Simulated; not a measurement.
Theory: DFT PBE, scalar-relativistic, plane waves, PAW. All cells share a 420 eV cutoff and Γ-centred k meshes spaced at most about 0.3 Å⁻¹ (about 0.25 or finer for metals, 2π included). No spin polarisation in the final relaxations.

All energies are static (0 K, no zero-point motion). All come from trial cells, and lower structures may exist.

**Question.** Order these relaxed structures of Zn2SnN by energy, lowest first, with the energy over the lowest of them.
A.

```xyz
4
Lattice="3.1716 0.0000 0.0000 -1.5858 2.7467 0.0000 0.0000 0.0000 7.2949" Properties=species:S:1:pos:R:3 pbc="T T T"
Zn    0.0000    1.8311    4.8342
Zn    0.0000    1.8311    2.4607
Sn    0.0000    0.0000    0.0000
N     1.5858    0.9156    3.6474
```

B.

```xyz
4
Lattice="4.0811 0.0000 0.0000 -2.0406 3.5344 0.0000 0.0000 0.0000 5.2928" Properties=species:S:1:pos:R:3 pbc="T T T"
Zn    0.0000    2.3563    0.0000
Zn    2.0406    1.1781    0.0000
Sn    0.0000    0.0000    2.6464
N     0.0000    0.0000    0.0000
```

C.

```xyz
4
Lattice="3.3917 0.0000 0.0000 0.0000 3.3917 0.0000 0.0000 0.0000 5.9241" Properties=species:S:1:pos:R:3 pbc="T T T"
Zn    1.6959    0.0000    2.9621
Zn    0.0000    1.6959    2.9621
Sn    0.0000    0.0000    0.0000
N     1.6959    1.6959    0.0000
```

D.

```xyz
4
Lattice="3.3514 0.0000 0.0000 -1.6757 2.9024 0.0000 0.0000 0.0000 8.7291" Properties=species:S:1:pos:R:3 pbc="T T T"
Zn    0.0000    0.0000    6.9433
Zn    0.0000    0.0000    1.7859
Sn    0.0000    0.0000    4.3646
N     0.0000    0.0000    0.0000
```

**Answer.** A (0 meV/atom), C (308 meV/atom), B (394 meV/atom), D (502 meV/atom). Forms: A P-6m2; C P4/mmm; B P6/mmm; D P6/mmm. Counting Sn or Zn atoms around N (for each partner element, those within 1.25 times its shortest distance or 1.15 times the sum of covalent radii, where it is the nearest in units of that sum or under 1.3; the shortest distance is added where it exceeds 1.18 times the sum of covalent radii): A has N 6; C has N 4; B has N 8 from 2.4 Å; D has N 2. Even the lowest lies +0.38 eV/atom against the elements.

In P-6m2, P4/mmm, P6/mmm at 19.1 Å³/atom, P6/mmm at 21.2 Å³/atom an odd number of electrons in the primitive cell allows no gap without spin; a larger cell or a magnetic state could open one. A magnetic state wasn't ruled out in cells without spin, among them P6/mmm at 21.2 Å³/atom. Cells relaxed within their symmetry can be saddle points. Some types were kept out of the candidates beforehand, so the set may lack a known form.

Run times: 4 of the runs behind this (PBE cell relaxation; inputs of 4 atoms) took 78 s to 2.6 min of wall time each, on one thread of Arm Neoverse V2. Launch command: `dft run input.yaml --threads 1 --pin off --max-ram 2560MiB --backend cpu --events-out ev --progress --plain --runs-dir out`. The hosts were shared with other jobs. The program was a development build.
